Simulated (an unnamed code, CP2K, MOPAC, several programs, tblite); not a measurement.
Energy against volume for CsCl built on the rocksalt prototype, at fixed shape and fractional coordinates, computed by several methods (PBE and r2SCAN, where shown, with plane waves in the unnamed code); the cell shown is that of r2SCAN. Space group Fm-3m (No. 225), cubic; a = 7.005 Å in the conventional setting, 42.96 Å³ an atom. Cs is surrounded by 6 Cl at 3.50 Å; Cl is surrounded by 6 Cs at 3.50 Å. Note: simulated data, non-magnetic, for a generated structure that need not be the stable one. Energies count from each curve's lowest point; fits are third-order Birch-Murnaghan.

```cif
data_structure
_symmetry_space_group_name_H-M 'Fm-3m'
_symmetry_Int_Tables_number 225
_cell_length_a 7.0046
_cell_length_b 7.0046
_cell_length_c 7.0046
_cell_angle_alpha 90.000
_cell_angle_beta 90.000
_cell_angle_gamma 90.000
_cell_volume 343.67
loop_
_atom_site_label
_atom_site_type_symbol
_atom_site_symmetry_multiplicity
_atom_site_Wyckoff_symbol
_atom_site_fract_x
_atom_site_fract_y
_atom_site_fract_z
_atom_site_occupancy
Cs1 Cs 4 a 0.00000 0.00000 0.00000 1
Cl1 Cl 4 b 0.50000 0.00000 0.00000 1
```

PBE, on the shape of its own relaxed cell:
```tsv
V (Å³/atom)	E (meV/atom)
41.513	7.65
42.838	1.97
44.162	0.00
45.487	1.12
46.812	4.82
```
V₀ = 44.30 Å³ an atom and B₀ = 12 GPa.

PM7 (MOPAC), on the shape of the cell shown, as a cluster of 64 atoms at the zone centre:
```csv
V (Å³/atom),E (meV/atom)
37.804,180.69
40.382,92.14
42.959,39.00
45.537,13.17
48.114,0.00
```
The lowest point is an end point, so the minimum isn't bracketed.

GFN2-xTB (tblite), on the shape of the cell shown, as a cluster of 64 atoms at the zone centre:
```tsv
V (Å³/atom)	E (meV/atom)
37.804	8.14
40.382	0.00
42.959	0.69
45.537	7.63
48.114	19.88
```
V₀ = 41.46 Å³ an atom and B₀ = 8 GPa.

light PBE (260 eV, its own mesh), on the shape of the cell shown:
```tsv
V (Å³/atom)	E (meV/atom)
39.522	30.31
41.241	14.77
42.959	3.48
44.678	0.00
46.396	2.87
48.114	8.59
```
The points scatter about a smooth fit, as a low cutoff and a light mesh can make them, so no fit is quoted.

PBE/DZVP (CP2K), on the shape of the cell shown:

| V (Å³/atom) | E (meV/atom) |
| --- | --- |
| 37.804 | 57.39 |
| 40.382 | 18.76 |
| 42.959 | 1.74 |
| 45.537 | 0.00 |
| 48.114 | 9.15 |

V₀ = 44.57 Å³ an atom and B₀ = 13 GPa.

Wall times, where recorded: PBE single point in the unnamed code (11 runs, 2 atoms), 0.26 to 0.72 s each on 2 threads. They ran on Arm Neoverse V2. Each time covers all that its run computed. The hosts were shared, and the unnamed code was a development build.
